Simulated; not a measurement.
Level of theory: DFT PBE, scalar-relativistic, plane waves, PAW. Several structures of Ga2PtS4 from a search were relaxed, and the powder pattern of one of them was computed from 10° to 70° in 2θ (λ = 1.5406 Å).

Cu Kα1 powder pattern (kinematic, no thermal factors).
2θ (°) (relative intensity): 14.86 (100), 17.51 (2), 28.62 (33), 29.08 (17), 29.98 (19), 30.12 (18), 34.53 (64), 35.44 (30), 37.66 (6), 38.26 (13), 45.34 (15), 45.66 (3), 46.48 (7), 49.45 (11), 49.83 (11), 50.32 (42), 52.29 (8), 52.39 (8), 53.13 (7), 58.73 (5), 59.00 (7), 59.09 (2), 59.25 (6), 60.28 (3), 60.37 (3), 62.30 (10), 62.62 (11), 63.79 (3), 64.11 (3), 64.85 (6), 65.75 (1), 69.33 (2), 69.57 (2), 69.87 (2)

Question: Which structure gives it?
A.

Space group Cmmm (No. 65). a = 7.367 Å, b = 10.124 Å, c = 3.657 Å, α = 90.00°, β = 90.00°, γ = 90.00°
```json
{"atom": "Ga", "site": "4f", "symmetry": "..2/m", "x": "0.2500", "y": "0.7500", "z": "0.5000"}
{"atom": "Pt", "site": "2a", "symmetry": "mmm", "x": "0.0000", "y": "0.0000", "z": "0.0000"}
{"atom": "S", "site": "4i", "symmetry": "m2m", "x": "0.5000", "y": "0.2617", "z": "0.0000"}
{"atom": "S", "site": "4h", "symmetry": "2mm", "x": "0.2191", "y": "0.0000", "z": "0.5000"}
```

B.

Space group P3m1 (No. 156). a = 3.602 Å, b = 3.602 Å, c = 15.123 Å, α = 90.00°, β = 90.00°, γ = 120.00°
```json
{"atom": "Ga", "site": "1b", "symmetry": "3m.", "x": "0.3333", "y": "0.6667", "z": "0.4183"}
{"atom": "Ga", "site": "1b", "symmetry": "3m.", "x": "0.3333", "y": "0.6667", "z": "0.5817"}
{"atom": "Pt", "site": "1a", "symmetry": "3m.", "x": "0.0000", "y": "0.0000", "z": "0.0000"}
{"atom": "S", "site": "1c", "symmetry": "3m.", "x": "0.6667", "y": "0.3333", "z": "0.9197"}
{"atom": "S", "site": "1b", "symmetry": "3m.", "x": "0.3333", "y": "0.6667", "z": "0.0803"}
{"atom": "S", "site": "1a", "symmetry": "3m.", "x": "0.0000", "y": "0.0000", "z": "0.3458"}
{"atom": "S", "site": "1a", "symmetry": "3m.", "x": "0.0000", "y": "0.0000", "z": "0.6542"}
```

C.

Space group I4/mmm (No. 139). a = 7.797 Å, b = 7.797 Å, c = 6.662 Å, α = 90.00°, β = 90.00°, γ = 90.00°
```
atom  site  symmetry       x       y       z
  Ga    4d      -4m2  0.0000  0.5000  0.2500
  Pt    2a     4/mmm  0.0000  0.0000  0.0000
   S    8i      m2m. 0.2983  0.0000  0.0000
```

D.

Space group P-3m1 (No. 164). a = 3.774 Å, b = 3.774 Å, c = 12.856 Å, α = 90.00°, β = 90.00°, γ = 120.00°
```tsv
atom	site	symmetry	x	y	z
Ga	2d	3m.	0.6667	0.3333	0.2725
Pt	1a	-3m.	0.0000	0.0000	0.0000
S	2d	3m.	0.3333	0.6667	0.3498
S	2d	3m.	0.6667	0.3333	0.0914
```

Answer: A. Its strongest line, at 2θ = 14.86°, has d = λ/(2 sin θ) = 5.956 Å and is the (1 1 0) reflection of the conventional Cmmm cell with a = 7.367 Å, b = 10.124 Å, c = 3.657 Å. The others have their strongest lines at 11.7° (P3m1); 17.5° (I4/mmm); 30.7° (P-3m1). In energy it lies 131 meV/atom above the lowest of those shown.

These are computed cells and needn't be stable.

Timing: 4 of the runs behind this (PBE cell relaxation; inputs of 7 atoms) took 59 s to 3.2 min of wall time each, on one thread of Arm Neoverse V1. Launch command: `dft run input.yaml --threads 1 --pin off --max-ram 2560MiB --backend cpu --events-out ev --progress --plain --runs-dir out`. The hosts were shared, so the times are rough. The program was a development build.
